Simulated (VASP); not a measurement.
Ta2O5, 14 atoms in the cell. Symmetry: Pmmn, No. 59, orthorhombic system. Conventional cell: a = 3.815 Å, b = 12.968 Å, c = 3.893 Å, α = 90.00°, β = 90.00°, γ = 90.00°. Ta (site symmetry m) is surrounded by 5 O at 1.86 to 2.04 Å. O (site symmetry m) has 3 Ta at 1.98 to 2.20 Å as nearest neighbours. O (site symmetry m) is surrounded by 2 Ta at 1.86 to 2.04 Å. O (site symmetry mm2) has 2 Ta at 1.89 Å as nearest neighbours. The cell comes from a database or a generator and needn't be the stable form of this composition.

| Quantity | Value |
| --- | --- |
| Program | VASP 6.6.1 |
| Task | electric field gradients |
| Functional | PBE |
| Potentials or basis | VASP PAW PBE potentials, release 64 (Ta_pv, O) |
| Cutoff | 520 eV |
| k mesh | 5 × 2 × 5 |
| Occupations | fermi-dirac, width 0.02 eV |
| Spin | no spin polarisation |
| Dipole correction | no |
| Further INCAR settings | ALGO = Normal; EDIFF = 1e-08; NBANDS = 65 |

Potentials or basis: VASP PAW PBE potentials, release 64 (Ta_pv, O).

Command:

```bash
$ cat potpaw_PBE.64/Ta_pv/POTCAR potpaw_PBE.64/O/POTCAR > POTCAR
$ mpirun -np 1 vasp_std > vasp.out
```

Hardware: 1 thread of Intel(R) Xeon(R) 6975P-C (Granite Rapids) (shared host).

**Question.** How long does it take, and how much memory?

**Answer.** Wall time 2.4 min on 1 thread of Intel(R) Xeon(R) 6975P-C (Granite Rapids), on a shared host, peak memory 0.35 GiB. Counts: scf iterations 18, k points 18.
